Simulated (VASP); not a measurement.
A run of VASP 6.6.1 is set up as follows.

The input INCAR:

```
SYSTEM = SiGe
ALGO = Fast
DIPOL = 0.5 0.5 0.500
EDIFF = 1E-6
ENCUT = 520
GGA = PE
IDIPOL = 3
ISIF = 2
ISMEAR = 0
IVDW = 12
LASPH = .True.
LCHARG = .True.
LDIPOL = .True.
LELF = .True.
LREAL = .False.
LVACPOTAV = .True.
LVHAR = .True.
LWAVE = .False.
NBANDS = 16
NELM = 100
PREC = Accurate
SIGMA = 0.1
```

The input KPOINTS:

```
k-points
0
Gamma
  12 12 1
  0 0 0
```

File POSCAR:

```
SiGe
1.0
    3.9201999949      0.0000000000      0.0000000000
   -1.9600999974      3.3949927835      0.0000000000
    0.0000000000      0.0000000000     28.0000000000
Si Ge
1 1
Direct
    0.3333333333      0.6666666667      0.5082500000
    0.6666666667      0.3333333333      0.4917500000
```

Potentials or basis: VASP PAW PBE potentials, release 64 (Si, Ge_d).

Launch:

```bash
$ cat potpaw_PBE.64/Si/POTCAR potpaw_PBE.64/Ge_d/POTCAR > POTCAR
$ mpirun -np 1 vasp_std > vasp.out
```

Q: Predict the largest force.

A: 0.269 eV/Å.

Q: Predict the ionisation potential of the upper face.

A: 4.56 eV.

Q: Predict the dispersion energy per atom.

A: -0.172 eV.

Q: Estimate the band gap on the k mesh.

A: 0.00 eV, direct.

Forces on the atoms (eV/Å):
```
Si   0.000  0.000  0.269
Ge   0.000  0.000 -0.269
```

Timing: the PBE+D3(BJ) single point behind this (2 atoms in its input) needed 7.1 min of wall time on one MPI rank of Intel Xeon Platinum 8259CL (Skylake/Cascade Lake). The host was shared, so the time is rough.
